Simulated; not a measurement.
Computed with DFT PBE, scalar-relativistic, plane waves, PAW. Cutoff 420 eV, Γ-centred meshes of about 0.25 Å⁻¹ or finer for metals and 0.3 Å⁻¹ for insulators (2π included), Gaussian smearing. No spin polarisation.

These are static total energies at zero pressure.

Compare these two cells of Zr₄GeIr₂, each relaxed at this level.

A.

```cif
data_structure
_symmetry_space_group_name_H-M 'P4/mmm'
_symmetry_Int_Tables_number 123
_cell_length_a 6.9378
_cell_length_b 6.9378
_cell_length_c 3.0103
_cell_angle_alpha 90.000
_cell_angle_beta 90.000
_cell_angle_gamma 90.000
_cell_volume 144.90
loop_
_atom_site_label
_atom_site_type_symbol
_atom_site_symmetry_multiplicity
_atom_site_Wyckoff_symbol
_atom_site_fract_x
_atom_site_fract_y
_atom_site_fract_z
_atom_site_occupancy
Zr1 Zr 4 j 0.73390 0.73390 0.00000 1
Ge1 Ge 1 a 0.00000 0.00000 0.00000 1
Ir1 Ir 2 e 0.00000 0.50000 0.50000 1
```

B.

```cif
data_structure
_symmetry_space_group_name_H-M 'P-3m1'
_symmetry_Int_Tables_number 164
_cell_length_a 3.7352
_cell_length_b 3.7352
_cell_length_c 12.6127
_cell_angle_alpha 90.000
_cell_angle_beta 90.000
_cell_angle_gamma 120.000
_cell_volume 152.39
loop_
_atom_site_label
_atom_site_type_symbol
_atom_site_symmetry_multiplicity
_atom_site_Wyckoff_symbol
_atom_site_fract_x
_atom_site_fract_y
_atom_site_fract_z
_atom_site_occupancy
Zr1 Zr 2 d 0.66667 0.33333 0.37163 1
Zr2 Zr 2 d 0.33333 0.66667 0.89011 1
Ge1 Ge 1 b 0.00000 0.00000 0.50000 1
Ir1 Ir 2 c 0.00000 0.00000 0.23011 1
```

Problem. Which form is favoured at zero pressure, and by what margin per atom?

Solution. B is lower, by 113 meV/atom. A has space group P4/mmm (No. 123), 20.7 Å³/atom and no gap on its mesh; B has space group P-3m1 (No. 164), 21.8 Å³/atom and no gap. Counting Ir or Zr atoms around Ge (for each partner element, those within 1.25 times its shortest distance or 1.15 times the sum of covalent radii, where it is the nearest in units of that sum or under 1.3), A has Ge 4 and B has Ge 6. The lower one is the more open, so pressure narrows the difference. Both come from trial cells of a structure search, whose lowest cell (Pm, 20.9 Å³/atom) lies 195 meV/atom below the lower of the two.

These runs have no spin–orbit coupling, which can matter for Ir. Trial moments fell under 0.15 μB along the way in P4/mmm and P-3m1; another start might hold them. With atoms moved at random, B came back. A had no clear such test and can be a saddle point. Some candidate types were left out of the draw beforehand, so a known form may be missing.

Wall-clock times with 7 atoms in the input, where recorded: PBE single point (2 runs), 52 to 59 s each; PBE cell relaxation (3 runs), 3.7 to 6.4 min each. They ran on one thread of Intel Xeon at 2.7 GHz. Launch command: `dft run input.yaml --threads 1 --pin off --max-ram 2560MiB --backend cpu --events-out ev --progress --plain --runs-dir out`. Each time covers all that its run computed. The hosts were shared, so the times are rough. The program was a development build.
